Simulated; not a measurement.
Computed with DFT PBE, scalar-relativistic, plane waves, PAW. All cells share a 420 eV cutoff and Γ-centred k meshes spaced at most about 0.3 Å⁻¹ (about 0.25 or finer for metals, 2π included). No spin polarisation.

Formation energies are uncorrected and refer to the elements' standard structures at the same level.

These are static total energies at zero pressure. The comparison covers the computed candidates alone. The reference form of As is held partly by dispersion forces, which this level lacks.

A search for ScGa3As2 gave 4 distinct relaxed structures. Coordination counts As atoms around Ga and Sc (those within 1.25 times the shortest such distance or 1.15 times the sum of covalent radii, 1.27 where that leaves under three; the shortest distance is added where it exceeds 1.18 times the sum of covalent radii; a slash parts the counts of unlike sites). Cells relaxed within their symmetry can be saddle points.

Question: Which structure of ScGa3As2 came out lowest?

Answer: The one with space group P-3m1 (No. 164), reached from: Li3YSb2 type (P-3m1). It has a = 3.915 Å, c = 9.530 Å, 21.1 Å³/atom, no gap on the mesh. Sc is surrounded by 6 As at 2.78 Å, 6 Ga at 3.74 Å and 6 Sc at 3.92 Å; Ga on a site of symmetry 3m is surrounded by 3 As at 2.64 Å and 3 Ga at 2.88 Å; Ga on a site of symmetry -3m is surrounded by 6 Ga at 2.88 Å; around As lie 3 Ga at 2.64 Å and 3 Sc at 2.78 Å. Its energy over the elements is −0.39 eV/atom. A negative formation energy is needed for stability but isn't enough: competing phases decide. An observed structure of this formula, if there is one, may be missing.

```
Sc Ga As
1.0
     3.91543    0.00000    0.00000
    -1.95771    3.39086    0.00000
     0.00000    0.00000    9.53025
Sc Ga As
1 3 2
Direct
  0.00000 0.00000 0.00000
  0.33333 0.66667 0.68705
  0.66667 0.33333 0.31294
  0.00000 0.00000 0.50000
  0.33333 0.66667 0.17008
  0.66667 0.33333 0.82992
```

Question: How much higher is the P-4m2 structure with 19.0 Å³/atom and coordination Sc 4, Ga 4 from 2.9 Å/1+4 (reached from: Ti2CuSb3 type (P-4m2))?

Answer: 36 meV/atom. It has no gap on its mesh.

Question: How much higher is the P6/mmm structure with 20.3 Å³/atom and coordination Sc 12 from 4.0 Å, Ga 2/6 from 2.9 Å (reached from: random cell)?

Answer: 0.46 eV/atom. It has no gap on its mesh.

Some candidate types were left out of the draw beforehand, so a known form may be missing.
